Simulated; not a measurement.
An input:

```yaml
crystal:
  lattice:
    - [-2.930419073, 3.3383991577, 1.3300506342]
    - [3.3383991577, -2.930419073, 1.3300506342]
    - [1.9003419058, 1.9003419058, -0.5828343618]
  atoms:
    - { symbol: Pd, position: [0.0081666584, 0.9918333416, 1.0] }
    - { symbol: Pd, position: [0.7418333416, 0.2581666584, 0.5] }
hamiltonian:
  xc: rpbe
  pseudopotentials:
    kind: paw
    paw:
      Pd: "pseudopotentials/Pd.paw"
basis:
  ecutwfc: 420
  fft_grid_basis: typed
kpoints:
  mp_grid: { grid: [20, 20, 19], shift: [0, 0, 0] }
magnetization:
  spin_polarized: false
scf:
  occupations: { method: fermi_dirac, width: 0.1 }
```

Output

```
Warning: 4 symmetry operations that the atoms keep within the bar at which the run's group was sought (crystal.symmetry.tolerance 1.0e-5, or twice it) were not taken beside the 4 unitary ones that the detection took (of a slab, those that keep its plane). If the more symmetric cell is meant, write the vectors of crystal.lattice to more decimals, or, with the positions in fractional coordinates, give it by lengths and angles (which lays the cell in the standard orientation, to which the deck's other Cartesian keys then refer), with the lengths that are meant to be equal typed equal, the angles likewise, and each angle that the symmetry fixes typed at its exact value (of a frozen-density pass: in the run whose state it reads). The detection then takes those 4 too, where the atoms keep them as a group. The lattice (crystal.lattice as typed, or as saved on a frozen-density pass laid at its state's geometry) misses each of them by more than the tolerance, the farthest off changing a squared length by the fraction 5.5e-5. The run does not impose them: its cell is that one, or, where this deck is also told that its lattice was moved onto its group, that cell laid onto the operations that were taken. If the cell is strained on purpose, what lies past the tolerance is rightly left out.
Engine: dft, x86_64-unknown-linux-gnu
Pseudopotentials: kind: paw
Pseudopotential: Pd, paw, valence charge 18, recommended cutoff 420 eV (normal) 
Functional definition: RPBE
  parameter kappa = 0.804
  parameter beta = 0.06672455060314922
  exchange = rpbe_x(kappa = kappa, mu = beta*pi^2/3)
  correlation = pbe_c(beta = beta)
Crystal: 2 atoms, lattice volume = 33.180 Å³
Basis set: ecut = 420 eV, 655 PW (Γ)
Bands: 22, of which v1, the nominal top of the filled ones, is band 18 counted from 1 (17 counted from 0)
Symmetry: 4 space group operations
Space group: C2/c (ITA 15), of the structure as read, at distance tolerance 3.2e-5 Å
k-points: 2001 of 7600
Non-local potential: Pd, projectors of the file, l = 0: 2, l = 1: 2, l = 2: 2, l = 3: 1
PAW form: soft (Blöchl's): semilocal exchange-correlation on the pseudo side does not see the compensation charge
PAW frozen core: Pd, regenerated for the run's functional, and the local potential with it (the file was generated under x = pbe(κ = 0.804, μ = 0.2195149727645171), c = pbe(β = 0.06672455060314922))
PAW one-centre angular grid: Pd, 590 points (default); XC on 64 Gauss nodes
Initial density: superposition of atomic densities (neutral atoms: chi_scale 0, normalization atom), corrected by the library's trained network
Initial wavefunctions: pseudopotential atomic-orbital guess
Functional: x = rpbe, c = pbe(β = 0.06672455060314922)
SCF iter   1: F=—  HF=-13960.932424 eV  |F-HF|=—  |Δ(HF+E_count)|=         —  Δρ=1.03e-2  dr2=2.42e-2  ethr=1.77e-3  ⟨swp⟩=5.0  Hψ=198484  notcnv=0
SCF iter   2: F=—  HF=-13960.928020 eV  |F-HF|=—  |Δ(HF+E_count)|=   4.40e-3  Δρ=4.17e-3  dr2=4.18e-3  ethr=6.71e-5  ⟨swp⟩=1.0  Hψ=60170  notcnv=0
SCF iter   3: F=—  HF=-13960.927360 eV  |F-HF|=—  |Δ(HF+E_count)|=   6.60e-4  Δρ=8.72e-4  dr2=1.95e-4  ethr=1.16e-5  ⟨swp⟩=2.7  Hψ=63283  notcnv=0
SCF iter   4: F=—  HF=-13960.927363 eV  |F-HF|=—  |Δ(HF+E_count)|=   2.97e-6  Δρ=1.78e-4  dr2=6.57e-6  ethr=5.43e-7  ⟨swp⟩=2.4  Hψ=60136  notcnv=0
SCF iter   5: F=—  HF=-13960.927364 eV  |F-HF|=—  |Δ(HF+E_count)|=   8.65e-7  Δρ=5.77e-5  dr2=1.37e-6  ethr=1.82e-8  ⟨swp⟩=2.4  Hψ=64712  notcnv=0
SCF iter   6: F=—  HF=-13960.927364 eV  |F-HF|=—  |Δ(HF+E_count)|=   2.82e-7  Δρ=1.69e-5  dr2=1.06e-7  ethr=3.81e-9  ⟨swp⟩=2.3  Hψ=63775  notcnv=0
SCF iter   7: F=-13960.927364 eV  HF=-13960.927364 eV  |F-HF|=1.41e-9  |Δ(HF+E_count)|=   4.55e-8  Δρ=4.43e-6  dr2=5.09e-9  ethr=2.78e-10  ⟨swp⟩=2.0  Hψ=84146  notcnv=0
SCF 1 converged in 7 iterations: F = -13960.927364 eV  dr2 = 5.09e-9
SCF converged after 7 iterations
Free energy (F): -13960.927364 eV
Harris-Foulkes:  -13960.927364 eV  (|F-HF|=1.41e-9)
Internal energy: -13960.816350 eV  (E = F + TS)
E sigma→0 (E₀):  -13960.871857 eV
Entropy (-TS):   -0.111014 eV (-55.507 meV/atom)
Fermi energy:    17.083411 eV
--- Per-component energies (eV) ---
  E_band       = -362.136959
  E_kinetic    = 1026.069056
  E_local      = -3909.616263  (includes V_loc(G=0)·N_el)
  E_nonlocal   = 433.249616
  E_hartree    = 1583.988002
  E_xc         = -336.564994
  E_vxc        = -421.408927  (∫ρ·V_xc dr)
  E_paw        = -7516.123081  (= ΣΔE_a)
  E_vpaw       = -658.409471  (= ΣTr[D̂ρ^β])
  E_aug_tail   = 0.000436  (compensation charges beyond the density's cutoff)
  E_ewald      = -5241.601439
  E_core_change = -0.217683  (= ΣΔE_core)
  E_smearing   = -0.111014  (= −TS)
  E_closure    = 0.000000  (closes the sum)
  Σ components = -13960.927364   (vs F -13960.927364, Δ=0.00e0)
```

Command:

```sh
dft run input.yaml --threads 2 --pin off --max-ram 5120MiB --backend cpu --events-out ev --progress --plain --runs-dir out
```

On 2 threads of AMD EPYC 7R43 64-Core Processor (Zen 3) (shared host) this took about 37 s of wall time and 71 s of CPU time.
